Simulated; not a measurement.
**Trial structures of MgCd3Se3: starts and ends**

All numbers below come from DFT PBE, scalar-relativistic, plane waves, PAW. All cells share a 420 eV cutoff and Γ-centred k meshes spaced about 0.3 Å⁻¹ or finer (0.25 for metals, 2π included). No spin polarisation in the final relaxations.

Each guess was relaxed in cell and atoms at zero pressure, within the symmetry of its start. These are static total energies at zero pressure. Coordination counts Se atoms around Cd and Mg (those within 1.25 times the shortest such distance or 1.15 times the sum of covalent radii, 1.27 where that leaves under three; a plus sign parts nearer from farther groups; the shortest distance is added where it exceeds 1.18 times the sum of covalent radii; a slash parts the counts of unlike sites).

| guess | made from | start group | V start (Å³/atom) | end group | V end (Å³/atom) | coordination at the end | gap on mesh (eV) | E over the lowest end (meV/atom) |
| --- | --- | --- | --- | --- | --- | --- | --- | --- |
| 1 | Tl3SbS3 type | R3m | 25.5 | ? | ? | ? | ? | ? |
| 2 | a cell proposed by chemical analogy | P4/mmm | 23.7 | P4/mmm | 28.6 | Mg 6, Cd 2 from 3.6 Å/5 | 0 | 125 |
| 3 | a cell proposed by chemical analogy | Pmm2 | 26.5 | Pmm2 | 28.1 | Mg 4, Cd 2/4 | 0 | 49 |
| 4 | a cell proposed by chemical analogy | P3m1 | 24.5 | P3m1 | 27.1 | Mg 3+3, Cd 3/4 | 0.40 | 0 |

Guess 1 as it starts:

```
Mg Cd Se
1.0
     4.63003    2.67315    2.40221
    -4.63003    2.67315    2.40221
     0.00000   -5.34630    2.40221
Mg Cd Se
1 3 3
Direct
  0.99260 0.99260 0.99260
  0.56132 0.56132 0.17259
  0.56132 0.17259 0.56132
  0.17259 0.56132 0.56132
  0.58044 0.96562 0.96562
  0.96562 0.96562 0.58044
  0.96562 0.58044 0.96562
```

Q: Predict the end of this guess and its energy over the lowest end.

A: It ends in space group R3m (No. 160), with a = 8.061 Å, c = 9.818 Å, 26.3 Å³/atom and a gap of 1.09 eV. It lies 51 meV/atom over the lowest end, within the noise of guess 3 and below guess 2. Counting Se atoms around Cd and Mg, this end has Mg 3+3, Cd 3 and the lowest (guess 4) has Mg 3+3, Cd 3/4.

```
Mg Cd Se
1.0
     4.03070    2.32713    3.27282
    -4.03070    2.32713    3.27282
     0.00000   -4.65426    3.27282
Mg Cd Se
1 3 3
Direct
  0.99638 0.99638 0.99638
  0.61706 0.61706 0.25679
  0.61706 0.25679 0.61706
  0.25679 0.61706 0.61706
  0.44298 0.93462 0.93462
  0.93462 0.93462 0.44298
  0.93462 0.44298 0.93462
```

The zero of energy is the elements' standard structures at the same level; no fitted shifts are applied.

Q: Is the lowest end bound against the elements?

A: Yes: its formation energy is −0.613 eV/atom. A negative formation energy is needed for stability but isn't enough: competing phases decide.

Kohn–Sham gaps at this level usually fall short of measured ones. The zero gap of Pmm2, P4/mmm may come from the functional, which often closes small gaps, or the cell may be a true semimetal. The reference form of Se is held partly by dispersion forces, which this level lacks. With atoms moved at random, P3m1 and R3m came back. Without a clear test, and held by symmetry: Pmm2 and P4/mmm. A lower structure may well exist outside this small set. Some structure types and database cells were kept out of the candidates from the start, so a known form may be missing.

Run times: 8 of the runs behind this (PBE cell relaxation; inputs of 7 atoms) took 63 s to 6.7 min of wall time each (median 2.5 min), on one thread of Intel Xeon Platinum 8259CL (Skylake/Cascade Lake). Launch command: `dft run input.yaml --threads 1 --pin off --max-ram 2560MiB --backend cpu --events-out ev --progress --plain --runs-dir out`. The hosts were shared with other jobs. The program was a development build.
